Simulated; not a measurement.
Input

```yaml
crystal:
  lattice:
    - [4.6178555972, 0.0, 0.0]
    - [-2.3089277986, 3.9991802581, 0.0]
    - [0.0, 0.0, 2.5632909079]
  atoms:
    - { symbol: W, position: [1.0, 0.0, 0.0] }
    - { symbol: W, position: [0.3333333333, 0.6666666667, 0.5] }
    - { symbol: W, position: [0.6666666667, 0.3333333333, 0.5] }
hamiltonian:
  xc: blyp
  pseudopotentials:
    kind: paw
    paw:
      W: "pseudopotentials/W.paw"
basis:
  ecutwfc: 420
  fft_grid_basis: typed
kpoints:
  mp_grid: { grid: [9, 9, 13], shift: [0, 0, 0] }
magnetization:
  spin_polarized: false
scf:
  occupations: { method: fermi_dirac, width: 0.1 }
  lower_state_search: "off"
output:
  stress: true
```

and its output:

```
Engine: dft, x86_64-unknown-linux-gnu
Pseudopotentials: kind: paw
Pseudopotential: W, paw, valence charge 14, recommended cutoff 420 eV (normal) 
Functional definition: BLYP
  parameter beta = 0.0042
  parameter a = 0.04918
  parameter b = 0.132
  parameter c = 0.2533
  parameter d = 0.349
  exchange = b88_x(beta = beta)
  correlation = lyp_c(a = a, b = b, c = c, d = d)
Crystal: 3 atoms, lattice volume = 47.338 Å³
Basis set: ecut = 420 eV, 915 PW (Γ), exchange–correlation on 64×64×36 points (8 copies of the dense FFT grid, shifted against one another)
Bands: 26, of which v1, the nominal top of the filled ones, is band 21 counted from 1 (20 counted from 0)
Symmetry: 24 space group operations
Space group: P6/mmm (ITA 191), of the structure as read, at distance tolerance 3.6e-5 Å
k-points: 84 of 1053
Non-local potential: W, projectors of the file, l = 0: 3, l = 1: 2, l = 2: 2, l = 3: 1
PAW form: soft (Blöchl's): semilocal exchange-correlation on the pseudo side does not see the compensation charge
PAW frozen core: W, regenerated for the run's functional, and the local potential with it (the file was generated under x = pbe(κ = 0.804, μ = 0.2195149727645171), c = pbe(β = 0.06672455060314922))
PAW one-centre angular grid: W, 590 points (default); XC on 64 Gauss nodes
Initial density: superposition of atomic densities (neutral atoms: chi_scale 0, normalization atom), corrected by the library's trained network
Initial wavefunctions: pseudopotential atomic-orbital guess
Functional: x = b88, c = lyp
SCF iter   1: F=—  HF=-31225.097567 eV  |F-HF|=—  |Δ(HF+E_count)|=         —  Δρ=1.60e-2  dr2=1.34e-1  ethr=1.77e-3  ⟨swp⟩=5.0  Hψ=9026  notcnv=0
SCF iter   2: F=—  HF=-31225.078136 eV  |F-HF|=—  |Δ(HF+E_count)|=   1.94e-2  Δρ=1.02e-2  dr2=6.09e-2  ethr=3.19e-4  ⟨swp⟩=1.0  Hψ=2856  notcnv=0
SCF iter   3: F=—  HF=-31225.066031 eV  |F-HF|=—  |Δ(HF+E_count)|=   1.21e-2  Δρ=8.15e-4  dr2=2.23e-4  ethr=1.45e-4  ⟨swp⟩=2.0  Hψ=3226  notcnv=0
SCF iter   4: F=—  HF=-31225.066056 eV  |F-HF|=—  |Δ(HF+E_count)|=   2.49e-5  Δρ=2.20e-4  dr2=1.68e-5  ethr=5.31e-7  ⟨swp⟩=2.1  Hψ=3129  notcnv=0
SCF iter   5: F=—  HF=-31225.066080 eV  |F-HF|=—  |Δ(HF+E_count)|=   2.45e-5  Δρ=5.62e-5  dr2=1.28e-6  ethr=4.00e-8  ⟨swp⟩=2.5  Hψ=3815  notcnv=0
SCF iter   6: F=-31225.066080 eV  HF=-31225.066080 eV  |F-HF|=1.51e-8  |Δ(HF+E_count)|=   4.21e-8  Δρ=1.15e-5  dr2=4.10e-8  ethr=2.38e-10  ⟨swp⟩=5.0  Hψ=8166  notcnv=0
SCF 1 converged in 6 iterations: F = -31225.066080 eV  dr2 = 4.10e-8
SCF converged after 6 iterations
Free energy (F): -31225.066080 eV
Harris-Foulkes:  -31225.066080 eV  (|F-HF|=1.51e-8)
Internal energy: -31224.954487 eV  (E = F + TS)
E sigma→0 (E₀):  -31225.010284 eV
Entropy (-TS):   -0.111593 eV (-37.198 meV/atom)
Fermi energy:    23.053660 eV
--- Per-component energies (eV) ---
  E_band       = -214.573748
  E_kinetic    = 1358.232016
  E_local      = -1823.726631  (includes V_loc(G=0)·N_el)
  E_nonlocal   = 5.009416
  E_hartree    = 662.127066
  E_xc         = -790.418638
  E_vxc        = -703.241800  (∫ρ·V_xc dr)
  E_paw        = -25773.243972  (= ΣΔE_a)
  E_vpaw       = -375.103961  (= ΣTr[D̂ρ^β])
  E_aug_tail   = -0.000159  (compensation charges beyond the density's cutoff)
  E_ewald      = -4863.503605
  E_core_change = 0.570020  (= ΣΔE_core)
  E_smearing   = -0.111593  (= −TS)
  E_closure    = 0.000000  (closes the sum)
  Σ components = -31225.066080   (vs F -31225.066080, Δ=0.00e0)
--- Stress (GPa, compression-positive) ---
       24.366441      -0.000000       0.000000
       -0.000000      24.366441       0.000000
        0.000000       0.000000      26.207894
  P = ⅓ Tr σ = 24.9803 GPa (249.803 kbar)
```

Launched by

```sh
dft run input.yaml --threads 2 --pin off --max-ram 5120MiB --backend cpu --events-out ev --progress --plain --runs-dir out
```

On 2 threads of AMD EPYC 7R43 64-Core Processor (Zen 3) (shared host) this took about 5.7 s of wall time and 9.9 s of CPU time.
